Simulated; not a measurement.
The calculation used an electronic-structure code, DFT PBE, scalar-relativistic, plane waves, PAW. Settings: cutoff 420 eV, Γ-centred meshes spaced at most about 0.3 Å⁻¹, and about 0.25 Å⁻¹ or finer for metals (2π included), Gaussian smearing. No spin polarisation.

Temperature and zero-point effects are left out.

Question: Which of these relaxed structures of La₅N is the lowest in energy?
A.

Space group F-43m (No. 216). a = 9.985 Å, b = 9.985 Å, c = 9.985 Å, α = 90.00°, β = 90.00°, γ = 90.00°
```tsv
atom	site	symmetry	x	y	z
La	16e	.3m	0.3833	0.3833	0.1167
La	4d	-43m	0.2500	0.2500	0.7500
N	4c	-43m	0.2500	0.2500	0.2500
```

B.

Space group F-43m (No. 216). a = 9.170 Å, b = 9.170 Å, c = 9.170 Å, α = 90.00°, β = 90.00°, γ = 90.00°
| atom | site | symmetry | x | y | z |
| --- | --- | --- | --- | --- | --- |
| La | 4c | -43m | 0.2500 | 0.2500 | 0.2500 |
| La | 16e | .3m | 0.1239 | 0.3761 | 0.8761 |
| N | 4a | -43m | 0.0000 | 0.0000 | 0.0000 |

Answer: A. The other, B, lies 0.83 eV/atom higher. Counting La atoms around N (those within 1.25 times the shortest such distance or 1.15 times the sum of covalent radii; the shortest distance is added where it is long for a bond): A has N 4; B has N 16 from 3.8 Å. Both come from invented guesses. Even the lowest of the cells shown lies +0.23 eV/atom against the elements.

Cells relaxed within their symmetry can be saddle points. Some types were kept out of the candidates beforehand, so the set may lack a known form.
